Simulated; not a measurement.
Relaxing IrF2

These are results of DFT PBE, scalar-relativistic, plane waves, PAW, not measurements. Cutoff 420 eV, Γ-centred k mesh, Gaussian smearing, no spin polarisation in the final step.

IrF2 was placed on the beta-cristobalite structure type (Fd-3m, No. 227), with Ir in place of Si, F in place of O, at a guessed volume.

```xyz
6
Lattice="0.0000 3.6002 3.6002 3.6002 0.0000 3.6002 3.6002 3.6002 0.0000" Properties=species:S:1:pos:R:3 pbc="T T T"
Ir    3.6002    3.6002    3.6002
Ir    5.4003    5.4003    5.4003
F     4.5002    4.5002    4.5002
F     4.5002    2.7001    2.7001
F     2.7001    2.7001    4.5002
F     2.7001    4.5002    2.7001
```

Cell and atoms relax at zero pressure; the relaxation can't lower the symmetry of the start. After a coarse first stage the cell is made exact in the group found at 0.06 Å.

Energies over the elements count from the elements' standard structures at the same level (F₂ as a molecule), with no empirical corrections.

Question: Describe the relaxed structure.

Answer: It keeps Fd-3m (No. 227). The result has the beta-cristobalite structure. Conventional cell: a = 9.612 Å. Ir is coordinated by 4 F at 2.08 Å; around F lie 2 Ir at 2.08 Å.

```xyz
6
Lattice="0.0000 4.8059 4.8059 4.8059 0.0000 4.8059 4.8059 4.8059 0.0000" Properties=species:S:1:pos:R:3 pbc="T T T"
Ir    4.8059    4.8059    4.8059
Ir    7.2088    7.2088    7.2088
F     6.0073    6.0073    6.0073
F     6.0073    3.6044    3.6044
F     3.6044    3.6044    6.0073
F     3.6044    6.0073    3.6044
```

Question: What are its volume, energy, density and gap?

Answer: The volume per atom is 37.00 Å³ and the density is 3.44 g/cm³. The energy over the elements is 0.06 eV/atom and the gap on the 8×8×8 mesh is 0 eV (a metal).

The final run used a 8×8×8 mesh on its 6-atom cell and 0.10 eV smearing. For metals, differences of a few meV/atom aren't resolved. Spin–orbit coupling is left out. Symmetry constrained the relaxation, so the result can be a saddle point.

Cost: 3 runs of about 1.3 core-minutes in all, on Intel Xeon 6975P-C (Granite Rapids) (shared hosts).